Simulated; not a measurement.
Space group R-3m:H (No. 166). a = 4.073 Å, b = 4.073 Å, c = 14.039 Å, α = 90.00°, β = 90.00°, γ = 120.00°
| atom | site | symmetry | x | y | z |
| --- | --- | --- | --- | --- | --- |
| B | 18h | .m | 0.2902 | 0.1451 | 0.9468 |
| C | 6c | 3m | 0.6667 | 0.3333 | 0.7793 |

Equation of state of this B3C structure (not necessarily the ground state), with shape and atoms relaxed at each volume where symmetry leaves them free. It has no gap at any of these volumes. The calculation used DFT PBE, scalar-relativistic, plane waves, PAW.

Settings: cutoff 420 eV, Γ-centred mesh 12×12×12 on the computed 8-atom cell, Gaussian smearing of 0.10 eV; no spin polarisation.

```
V (Å³/atom)  E − E(largest V) (meV/atom)  P (GPa)
      7.396                        43.76    31.20
      7.649                         2.22    21.86
      7.901                       -25.52    13.63
      8.153                       -41.08     6.37
      8.405                       -45.91    -0.03
      8.657                       -41.30    -5.65
      8.909                       -28.39   -10.60
      9.246                         0.00   -16.25
```

Q: Fit a third-order Birch–Murnaghan equation, E = E0 + (9V0B0/16)·[(x − 1)³B0' + (x − 1)²(6 − 4x)] with x = (V0/V)^(2/3), to E(V).

A: V0 = 8.40 Å³/atom, B0 = 200 GPa, B0' = 3.2.

The cell was found from a proposed guess, not taken from experiment.

Time and hardware: of two of the runs behind this (PBE cell relaxation; inputs of 8 atoms), the shorter needed 39 s of wall time and the longer 3.8 min, on one thread of Intel Xeon at 2.5 GHz (Skylake/Cascade Lake). Launch command: `dft run input.yaml --threads 1 --pin off --max-ram 2560MiB --backend cpu --events-out ev --progress --plain --runs-dir out`. The hosts were shared, so the times are rough. The program was a development build.
